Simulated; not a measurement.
This input for LaSe (zincblende structure) was spoiled on purpose:

```yaml
crystal:
  lattice:
    - [0.0, 3.3896946638, 3.3896946638]
    - [3.3896946638, 0.0, 3.3896946638]
    - [3.3896946638, 3.3896946638, 0.0]
  atoms:
    - { symbol: La, position: [0.0, 0.0, 0.0] }
    - { symbol: Se, position: [0.25, 0.25, 0.25] }
basis:
  ecutwfc: 420
  ecutrho_ratio: 4
kpoints:
  mp_grid: { grid: [10, 10, 10] }
hamiltonian:
  xc: pbe
scf:
  max_iter: 75
output:
  forces: true
  stress: true
```

Launched as:
```sh
dft run input.yaml --threads 2 --pin off --max-ram 2662MiB --backend cpu --events-out ev --progress --plain --runs-dir out
```

Q: What is wrong with it?

A: No occupation method. Against the sound input: scf.occupations: {"method": "gaussian", "width": 0.05} → null (the cap on iterations is only a precaution).

What the program printed:

```
Error: YAML parse error: `scf.occupations.method` is required: fixed only where the cell keeps a band gap throughout the run, explicit beside scf.occupations.values (under evaluate: without them), else a smearing such as fermi_dirac (scf.occupations.width is optional; its entry in the input reference gives the default)
```

The input was refused before any iteration. Cost: 0.04 s on 2 threads of Arm Neoverse V2, with other jobs on the host, peak memory 0.022 GiB. The run before the change (PBE, 420 eV, 10×10×10 mesh) gave:

| run | P (GPa) | gap on the mesh (eV) | cell moment (μB) | largest force component (eV/Å) |
| --- | --- | --- | --- | --- |
| sound | 0.0 | metal | – | 0.000 |

This is a trial structure; measured cells of the compound in the Crystallography Open Database are in space group Fm-3m (rock salt).

Of that run: The cell is a metal with an odd number of electrons, and spin polarisation wasn't tried.
